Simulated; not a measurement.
**Forms of Pd3PtSe4: one energy to predict**

Method: DFT PBE, scalar-relativistic, plane waves, PAW. All cells share a 420 eV cutoff and Γ-centred k meshes spaced about 0.3 Å⁻¹ or finer (0.25 for metals, 2π included). No spin polarisation.

All energies are static (0 K, no zero-point motion). Rows are sorted by volume; energies count from the lowest form computed. Coordination counts Se atoms around Pd and Pt (those within 1.25 times the shortest such distance or 1.15 times the sum of covalent radii).

| row | form | source | atoms | coordination | V (Å³/atom) | gap on mesh (eV) | ΔE (meV/atom) |
| --- | --- | --- | --- | --- | --- | --- | --- |
| 1 | Pm-3m | invented | 8 | Pd 6, Pt 6 | 18.5 | 0 | ? |
| 2 | Pmmm | invented | 8 | Pd 6, Pt 6 | 18.6 | 0 | 159 |
| 3 | P4_2/m | invented | 16 | Pd 4, Pt 4 | 20.5 | 0 | 0 |
| 4 | Cmmm | invented | 8 | Pd 4, Pt 4 | 22.5 | 0 | 18 |
| 5 | Pmmm | invented | 8 | Pd 4, Pt 4 | 22.5 | 0 | 18 |

The cell of row 1:

```
Pd Pt Se
1.0
     5.28791    0.00000    0.00000
     0.00000    5.28791    0.00000
     0.00000    0.00000    5.28791
Pd Pt Se
3 1 4
Direct
  0.00000 0.50000 0.50000
  0.50000 0.00000 0.50000
  0.50000 0.50000 0.00000
  0.00000 0.00000 0.00000
  0.50000 0.00000 0.00000
  0.50000 0.50000 0.50000
  0.00000 0.00000 0.50000
  0.00000 0.50000 0.00000
```

Question: How far above the lowest form does the open row lie?

Answer: 179 meV/atom, which puts it above row 2, the highest in the table. Counting Se atoms around Pd and Pt, row 1 has Pd 6, Pt 6 and the lowest form (row 3) has Pd 4, Pt 4.

An observed structure of this formula, if there is one, may be missing.

For metals, differences of a few meV/atom aren't resolved. Spin–orbit coupling, which can matter for Pt, is left out. The zero gap of P4_2/m, Pmmm at 22.5 Å³/atom may come from the functional, which often closes small gaps, or the cell may be a true semimetal. Cells relaxed within their symmetry can be saddle points. Some candidate types were left out of the draw beforehand, so a known form may be missing.

Timing: 10 of the runs behind this (PBE cell relaxation; inputs of 8 to 16 atoms) took 6.3 s to 4.1 min of wall time each (median 38 s), on one thread of AMD EPYC 9R45 (Zen 5). Launch command: `dft run input.yaml --threads 1 --pin off --max-ram 2560MiB --backend cpu --events-out ev --progress --plain --runs-dir out`. The hosts were shared, and the program was a development build.
